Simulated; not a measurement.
Computed with an electronic-structure code, DFT PBE, scalar-relativistic, plane waves, PAW. All cells share a 420 eV cutoff and Γ-centred k meshes spaced about 0.3 Å⁻¹ or finer (0.25 for metals, 2π included). No spin polarisation.

All energies are static (0 K, no zero-point motion).

Two forms of CdO₂ were relaxed alike.

A.

Space group P-6m2 (No. 187). a = 3.472 Å, b = 3.472 Å, c = 3.935 Å, α = 90.00°, β = 90.00°, γ = 120.00°
| atom | site | symmetry | x | y | z |
| --- | --- | --- | --- | --- | --- |
| Cd | 1b | -6m2 | 0.0000 | 0.0000 | 0.5000 |
| O | 2i | 3m. | 0.6667 | 0.3333 | 0.8142 |

B.

Space group Cmcm (No. 63). a = 3.405 Å, b = 7.584 Å, c = 6.293 Å, α = 90.00°, β = 90.00°, γ = 90.00°
```csv
atom,site,symmetry,x,y,z
Cd,4c,m2m,0.0000,0.1863,0.2500
O,8f,m..,0.5000,0.0973,0.4818
```

Question: Which is lower in energy, and by how much?

Answer: B is lower, by 47 meV/atom. A has space group P-6m2 (No. 187), 13.7 Å³/atom and no gap on its mesh; B has space group Cmcm (No. 63), 13.5 Å³/atom and a gap of 0.17 eV. A and B both hold O–O pairs. In A, around Cd lie 6 O at 2.36 Å; around O lie 1 O at 1.46 Å and 3 Cd at 2.36 Å. In B, around Cd lie 6 O at 2.34–2.35 Å; O is surrounded by 1 O at 1.49 Å and 3 Cd at 2.34–2.35 Å. Both come from trial cells of a structure search, whose lowest cell (pyrite type, Pa-3, 13.0 Å³/atom) lies 84 meV/atom below the lower of the two.

Kohn–Sham gaps at this level usually fall short of measured ones. The zero gap of P-6m2 may come from the functional, which often closes small gaps, or the cell may be a true semimetal. Trial moments fell under 0.15 μB along the way in P-6m2; another start might hold them. Small gaps are read on the mesh alone, and bands can cross between its points. With atoms moved at random, B came back. A had no clear such test and can be a saddle point. Some types were kept out of the candidates beforehand, so the set may lack a known form.

Both cells are best read as cadmium peroxide, Cd²⁺ with O₂²⁻, since O–O distances of 1.46 and 1.49 Å are typical of a single bond with filled π* levels. The preference for B therefore reflects packing rather than a change of oxidation state. The coordinates give Cd a trigonal prism of oxygen in both forms, with nearly equal Cd–O distances. In A, however, the peroxide units line up end to end along c, which brings oxygens of successive units much closer together than along the prism edges of B. The resulting repulsion probably accounts for much of the 47 meV/atom, and the same overlap may broaden the oxygen bands and help close the gap.

The pyrite-type cell lies lower still, in keeping with the known structure of CdO₂. Its octahedral coordination separates the anions better, and the filled d shell of Cd²⁺ offers no ligand-field gain to favour a prism. B is thus at best metastable, and its resistance to decomposition into CdO and oxygen remains untested.

Wall-clock times, where recorded: PBE single point (2 runs, 3 atoms), 2.1 s each; PBE cell relaxation (3 runs, 3 to 12 atoms), 15 to 49 s each. They ran on one thread of AMD EPYC 9R45 (Zen 5). Launch command: `dft run input.yaml --threads 1 --pin off --max-ram 2560MiB --backend cpu --events-out ev --progress --plain --runs-dir out`. The times give a sense of scale, and aren't a controlled comparison. The hosts were shared, so the times are rough. The program was a development build.
